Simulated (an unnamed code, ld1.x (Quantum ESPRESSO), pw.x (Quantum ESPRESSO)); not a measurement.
**From atom to crystal: TM potential for H (Z = 1)**

| Property | Result |
| --- | --- |
| Element | H (Z = 1) |
| Generator | ld1.x (Quantum ESPRESSO) 7.5 |
| Type | norm-conserving Troullier–Martins (Kleinman–Bylander form) |
| Functional | LDA (PW92) |
| Relativity | scalar-relativistic |
| Frozen core | none |
| Valence charge | 1 |
| Reference configuration | 1s1 |
| Partial waves | 2p channel at 0.05 Ry: rc 1.50 bohr; 1s (bound): rc 1.40 bohr |
| Local potential | the s channel |
| Core correction | none |

Atomic tests: cutoffs needed: 18 Ry and 30 Ry (the cutoffs (Ry, on a coarse ladder) from which the occupation-weighted sum of valence levels, in a spherical-Bessel basis at the reference potential, stays within 10 and 1 mRy of its value at 400 Ry); ghost test: no extra level below or beside the all-electron valence levels (p, s, d, f tested) (spherical-Bessel basis up to 400 Ry, 20 bohr box).

Crystal test: sc H in pw.x 7.5, no spin, 18³ k-points, Fermi–Dirac smearing 0.01 Ry, cutoffs 40/160 Ry. The reference is all-electron LAPW (unnamed code) with the same functional, mesh and smearing; V0 and B0 come from Birch–Murnaghan fits to the pressures at five volumes. Errors are pseudo minus all-electron; Δ is the rms difference of the E(V) curves that follow from these fits, minima aligned, over ±6 % about the mean V0. Mesh and smearing are coarse, so the numbers serve the comparison and aren't converged zero-temperature values; the lattice is a test structure that the element need not adopt.

```tsv
V (Å³/atom)	P all-electron (GPa)	P pseudo (GPa)
2.841	7.52	9.01
2.915	4.24	5.63
2.990	1.28	2.58
3.065	-1.38	-0.16
3.139	-3.78	-2.64
```

All-electron: a0 = 1.446 Å (V0 = 3.02 Å³/atom), B0 = 108.1 GPa.

Pseudopotential: mean pressure error (GPa): +1.31; a0 (Å): 1.452; a0 error (%): +0.39; B0 error (%): -0.7; Δ (meV/atom): 0.8. The largest radius (1.50 bohr) exceeds half the bond length (1.36 bohr), so the spheres overlap, which is one possible source of error among others.

Task: At the middle volume, how do free energy and pressure move when the wave cutoff is lowered (ecutrho kept at four times it)?

Result:

| cutoff (Ry) | shift of F (meV/atom) | shift of P (GPa) |
| --- | --- | --- |
| 18 | +109.4 | -12.11 |
| 24 | +35.1 | -6.12 |
| 32 | +4.0 | -1.29 |

The run at the middle volume (220 k-points, 4 iterations) took about 0.7 s on one core of a shared host (Neoverse-V2, 96 threads, 742 GiB, load 22).
